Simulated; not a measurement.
## Relaxing cobalt (diamond)

The calculation used an electronic-structure code, DFT, PBEsol, plane waves (420 eV) with PAW, scalar-relativistic. (PAW data from PBE, frozen cores regenerated.)

k-point mesh 11×11×11, Fermi-Dirac smearing 0.05 eV, starting moments 1.70, -1.70 μB. Cell and atoms relax.

Starting structure:

```yaml
crystal:
  lattice:
    - [0.00000, 2.46343, 2.46343]
    - [2.46343, 0.00000, 2.46343]
    - [2.46343, 2.46343, 0.00000]
  atoms:
    - { symbol: Co, position: [0.12500, 0.12500, 0.12500] }
    - { symbol: Co, position: [0.87500, 0.87500, 0.87500] }
```

**Question.** The pressure at the start is -5.8 GPa. By how much does the volume change?

**Answer.** From 14.95 to 14.26 Å³ per atom, -4.6 %. The final cell has a = 4.850 Å.

**Question.** How much energy does the relaxation gain?

**Answer.** 13.2 meV per atom.

Path of the relaxation (the plane waves are chosen anew near the end, which can shift the energy a little):

```csv
step,E − E(final) (meV/atom),V (Å³/atom),P (GPa),max force (eV/Å)
0,13.22,14.949,-5.81,0.000
1,2.52,14.572,-2.85,0.000
2,-0.53,14.227,0.41,0.000
3,-0.54,14.269,-0.02,0.000
4,0.01,14.269,-0.06,0.000
5,0.00,14.264,0.00,0.000
6,0.00,14.264,0.00,0.000
```

**Question.** Which magnetic state does it end in?

**Answer.** ferromagnetic, net 0.35 μB per atom; moments -0.35 ×2 μB.

The PBEsol relaxation behind this (2 atoms in its input) took 58 s on 2 threads (processor not recorded). The program was a development build.
